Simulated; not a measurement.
Migration barriers of cation vacancies in chalcopyrite crystals

Calculated with an electronic-structure code (density functional theory, PAW, plane waves); no spin–orbit coupling unless a column names it. Nudged elastic band with a climbing image, PBEsol, fixed supercells of 63 atoms, the single k point (¼, ¼, ¼) without its symmetry partners, no charge corrections. The last column is HSE06 on the PBEsol first end and highest image.

```
crystal  atom that jumps  cell charge  moment (μB)  jump of the moving atom (Å)  barrier forward (eV)  barrier back (eV)  HSE06 forward (eV)
 AgGaS2               Ag           −1  0 (no spin)                         3.65                  0.51               0.51                0.53
 AgGaS2               Ga           −3  0 (no spin)                         3.78                  1.61               1.61                1.95
 AgInS2               Ag           −1  0 (no spin)                         3.84                  0.65               0.65                0.65
 AgInS2               In           −3  0 (no spin)                         3.82                  0.96               0.96                1.05
 CuAlS2               Al           −3  0 (no spin)                         3.51                     ?                  ?                   ?
 CuAlS2               Cu           −1  0 (no spin)                         3.62                  0.93               0.93                0.89
 MgSiP2               Mg           −2  0 (no spin)                         3.39                  0.42               0.42                0.47
ZnGeAs2               Zn           −2  0 (no spin)                         3.70                  1.16               1.16                   –
 ZnSiP2               Zn           −2  0 (no spin)                         3.48                  1.24               1.24                1.31
 ZnSnP2               Zn           −2  0 (no spin)                         3.71                  1.54               1.54                1.78
```

**Question.** Estimate the barrier for the jump of Al in CuAlS2 (cation vacancy, charge −3).

**Answer.** The run gave 1.04 eV forward and 1.04 eV back, HSE06 1.27 eV forward.

**Question.** With an assumed attempt frequency of 10¹³ per second, and taking the larger of each row's two barriers, how often does the easiest jump occur at 300 K and at 1000 K?

**Answer.** Mg in MgSiP2 (q = −2), 0.42 eV: 10¹³·exp(−0.42/0.02585) ≈ 9e+05 and 10¹³·exp(−0.42/0.08617) ≈ 8e+10 per second.

Each band follows one chosen jump, which needn't be the easiest path. The one k point singles out an axis, so ends can be distorted along it. These are migration barriers alone; diffusion also needs the defect to form.

In all three sulfides the monovalent cation jumps more easily than the trivalent one. The contrast is wide in AgGaS2 (0.51 against 1.61 eV) but slight in CuAlS2 (0.93 against 1.04 eV); HSE06 keeps the order and widens each separation. The likely reason is bonding: Ag and Cu hold sulfur by weaker, less directional bonds, whereas a trivalent cation must give up stronger polar covalent ones on its way through the anion framework.

Bond character probably also separates Mg in MgSiP2 (0.42 eV) from Zn in ZnSiP2 (1.24 eV), which have the same formal charge and similar jump lengths. Mg bonds more ionically and tolerates changes of coordination, while Zn favours directional tetrahedral bonds.

Jump length alone doesn't order the barriers: Ag in AgInS2 moves farthest yet passes one of the lower ones, and Zn has a higher barrier in ZnSnP2 than in ZnGeAs2 over almost the same distance. The ranking applies only to the vacancy charges computed, and other charge states could alter it.

Time and hardware: 10 timed runs behind this (PBEsol path search; inputs of 63 atoms) took 25 to 65 s of wall time each (median 35 s), on one NVIDIA GB200 or GB300 GPU, with 8 threads of Arm Neoverse V2. Launch command of the longest: `dft run in.yaml --threads 8 --pin off --max-ram 118750MiB --runs-dir r --events-out ev --progress --plain --backend cuda --devices 0,`. The hosts were shared, so the times are rough. The program was a development build.
